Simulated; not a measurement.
The calculation used DFT PBE, scalar-relativistic, plane waves, PAW. Cutoff 420 eV, Γ-centred meshes of about 0.25 Å⁻¹ or finer for metals and 0.3 Å⁻¹ for insulators (2π included), Gaussian smearing. No spin polarisation.

Relaxed forms of Rb4CdS3:

Cell 1.

```
Rb Cd S
1.0
     6.40876    0.00000    0.00000
     0.00000    6.40876    0.00000
     0.00000    0.00000   10.73000
Rb Cd S
4 1 3
Direct
  0.00000 0.50000 0.81886
  0.50000 0.00000 0.81886
  0.00000 0.50000 0.18114
  0.50000 0.00000 0.18114
  0.50000 0.50000 0.00000
  0.50000 0.50000 0.78109
  0.50000 0.50000 0.21891
  0.00000 0.00000 0.00000
```

Cell 2.

```
Rb Cd S
1.0
     4.70708    0.00000    0.00000
     0.00000    5.04563    0.00000
     0.00000    0.00000   12.04435
Rb Cd S
4 1 3
Direct
  0.00000 0.00000 0.38158
  0.00000 0.50000 0.83751
  0.50000 0.50000 0.13922
  0.50000 0.00000 0.64094
  0.00000 0.00000 0.06094
  0.00000 0.50000 0.54345
  0.50000 0.50000 0.47780
  0.50000 0.00000 0.91857
```

Cell 3.

```
Rb Cd S
1.0
    -3.23645    3.23645    7.60854
     3.23645   -3.23645    7.60854
     3.23645    3.23645   -7.60854
Rb Cd S
4 1 3
Direct
  0.50000 0.00000 0.50000
  0.00000 0.50000 0.50000
  0.75000 0.25000 0.50000
  0.25000 0.75000 0.50000
  0.50000 0.50000 0.00000
  0.34651 0.34651 0.00000
  0.65349 0.65349 0.00000
  0.00000 0.00000 0.00000
```

Cell 4.

```
Rb Cd S
1.0
     4.65953   -4.52665    0.00000
     4.65953    4.52665    0.00000
    -4.64520    0.00000    7.83418
Rb Cd S
4 1 3
Direct
  0.97905 0.47773 0.20860
  0.47773 0.97905 0.20860
  0.94489 0.52260 0.71756
  0.52260 0.94489 0.71756
  0.38962 0.38962 0.02819
  0.54848 0.54848 0.34970
  0.55385 0.55385 0.88680
  0.08412 0.08412 0.88321
```

Their energies and Kohn–Sham gaps, in order of energy:

```tsv
row	ΔE (meV/atom)	gap on mesh (eV)
a	0	1.56
b	114	1.18
c	197	0.71
d	255	none
```

Task: Which row belongs to which cell?

Result: Row a is cell 4, row b is cell 1, row c is cell 3, row d is cell 2. Counting S atoms around Cd and Rb (those within 1.25 times the shortest such distance or 1.15 times the sum of covalent radii; a plus sign parts nearer from farther groups; a slash parts the counts of unlike sites): cell 1 (P4/mmm, 55.1 Å³/atom) has Rb 2+2, Cd 2; cell 2 (Pmm2, 35.8 Å³/atom) has Rb 2+1/5/2+4/7, Cd 2; cell 3 (I4/mmm, 39.8 Å³/atom) has Rb 4/2+4, Cd 2; cell 4 (Cm, 41.3 Å³/atom) has Rb 4/5, Cd 3.

Gaps are read on each cell's k mesh and can be smaller between its points; Kohn–Sham gaps at this level usually fall short of measured ones, and a small gap can close altogether. Weakly bound directions are ill-defined at this level, which has no dispersion term (P4/mmm), and this can change margins and order among such cells. The zero gap of Pmm2 may come from the functional, which often closes small gaps, or the cell may be a true semimetal. With atoms moved at random, cell 1 (by 114 meV/atom) fell into a lower structure and cell 4 came back. Cell 2 and cell 3 had no clear such test and can be saddle points.

Wall time of the runs, where recorded: PBE cell relaxation (4 runs, 8 atoms), 2 to 16 min each on one thread; PBE phonon run, 17 min on 3 threads. They ran on Intel Xeon at 2.5 GHz (Skylake/Cascade Lake). Launch command of the longest: `dft run input.yaml --threads 3 --pin off --max-ram 7680MiB --backend cpu --events-out ev --progress --plain --runs-dir out`. The times give a sense of scale, and aren't a controlled comparison. The hosts were shared with other jobs. The program was a development build.
